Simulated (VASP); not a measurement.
Here is a VASP 6.6.1 calculation.

The input INCAR:

```
PREC     = Accurate       # precision mode
ENCUT    = 400            # plane-wave cutoff, eV
EDIFF    = 1E-7           # SCF threshold, eV
ISMEAR   = 0              # smearing method
SIGMA    = 0.01           # smearing width, eV
LREAL    = False          # projectors in reciprocal space
LASPH    = True           # aspherical terms in the spheres
NELM     = 100            # most SCF steps
ALGO     = Normal         # electronic algorithm
ISIF     = 2              # what is computed and relaxed
LWAVE    = False          # write WAVECAR
LCHARG   = False          # write CHGCAR
GGA      = CA             # functional
NBANDS   = 14             # bands
ISYM     = 0
```

File KPOINTS:

```
regular mesh
0
Gamma
  1 1 1
```

File POSCAR:

```
H2CO                                    
1.0
   12.4947659882      0.0000000000      0.0000000000
    0.0000000000     12.9947659882      0.0000000000
    0.0000000000      0.0000000000     13.4947659882
  C               O               H             
     1     1     2
Selective dynamics
Direct
     0.5000190503999988    0.5037871195999983    0.5000098304999980   F   F   F
     0.5280834451117153    0.4155268171665636    0.5141175711107232   T   T   T
     0.5509629685625361    0.5707094188210559    0.5219025625498975   T   T   T
     0.4217435266881632    0.5227968060249758    0.4643869069497455   T   T   T
```

Potentials or basis: VASP PAW LDA potentials, release 64 (C, O, H).

The run is started by

```console
$ cat potpaw_LDA.64/C/POTCAR potpaw_LDA.64/O/POTCAR potpaw_LDA.64/H/POTCAR > POTCAR
$ mpirun -np 4 vasp_gam > vasp.out
```

Problem. Estimate the largest force.

Solution. 0.767 eV/Å.

Problem. Estimate the gap between the frontier levels.

Solution. 3.35 eV.

Forces on the atoms (eV/Å):
```
C    0.222 -0.725  0.120
O   -0.212  0.690 -0.114
H    0.097  0.056  0.046
H   -0.107 -0.021 -0.052
```

Caveat: the standard files for N, O and F lose accuracy on very short bonds.

Run time: the LDA single point behind this (4 atoms in its input) took 16 s (wall time) on 4 MPI ranks of AMD EPYC 9R45 (Zen 5). The host was shared with other jobs.
